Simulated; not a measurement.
Two free-standing sheets computed with an electronic-structure code: BaF₂ (2H monolayer, relaxed with r2SCAN, a = 3.943 Å); MgS (honeycomb monolayer, relaxed with r2SCAN, a = 4.077 Å). These are one-electron levels of isolated sheets against the vacuum level; interface dipoles and quasiparticle corrections are left out. The cells were built from prototypes, so some may not be known phases; spin polarisation is off.

```csv
level,BaF2 valence top (eV),BaF2 conduction bottom (eV),MgS valence top (eV),MgS conduction bottom (eV)
PBE,-8.33,-2.56,-5.82,-2.39
r2SCAN,-8.76,-2.35,-6.09,-1.98
HSE06,-9.86,-2.18,-6.53,-2.05
PBE0,-10.27,-1.82,-6.92,-1.72
```

Task: Work out the band offsets of the pair with HSE06.

Result: Valence offset: -6.53 − (-9.86) = 3.33 eV, with MgS on top. Conduction offset: |-2.18 − (-2.05)| = 0.13 eV, with BaF₂ lower.

Task: Which type of alignment is that, and where do carriers collect?

Result: Type II: holes collect in MgS and electrons in BaF₂, across an interlayer gap of -2.18 − (-6.53) = 4.35 eV. All levels in the table give this type.

Task: What is the lattice mismatch?

Result: (4.077 − 3.943)/3.943 = +3.4 %, so a stack forms a moiré pattern or strains both layers.

Task: Do the edges of BaF₂ straddle the water redox levels at pH 0, −4.44 and −5.67 eV?

Result: The conduction bottom, -2.18 eV, lies 2.26 eV above H⁺/H₂, and the valence top, -9.86 eV, 4.19 eV below O₂/H₂O: yes, before overpotentials and solvation.

Spin-orbit coupling is left out.

Where an edge lies off the special points, it is a point of the mesh or the k point where a search put PBE's edge or least direct gap, reused for the other functionals, whose own edges may lie a little apart; PBE's own value is read along its path and can be a few hundredths of an eV high.

The meshes of the hybrids are coarse, so their gaps aren't converged to the digits shown.

Time and hardware: 12 timed runs behind this (inputs of 2 to 3 atoms) took 5 to 38 s of wall time each (median 21 s), on 2 threads of AMD EPYC 7R13 (Zen 3), plus one NVIDIA H100 GPU for 8 of the runs. For example: PBE band structure (2 runs), 5 to 8.4 s each on 2 threads; HSE06 single point (2 runs), 33 to 38 s each on one NVIDIA H100 GPU, with 2 threads. The times give a sense of scale, and aren't a controlled comparison. The hosts were shared, and the program was a development build.
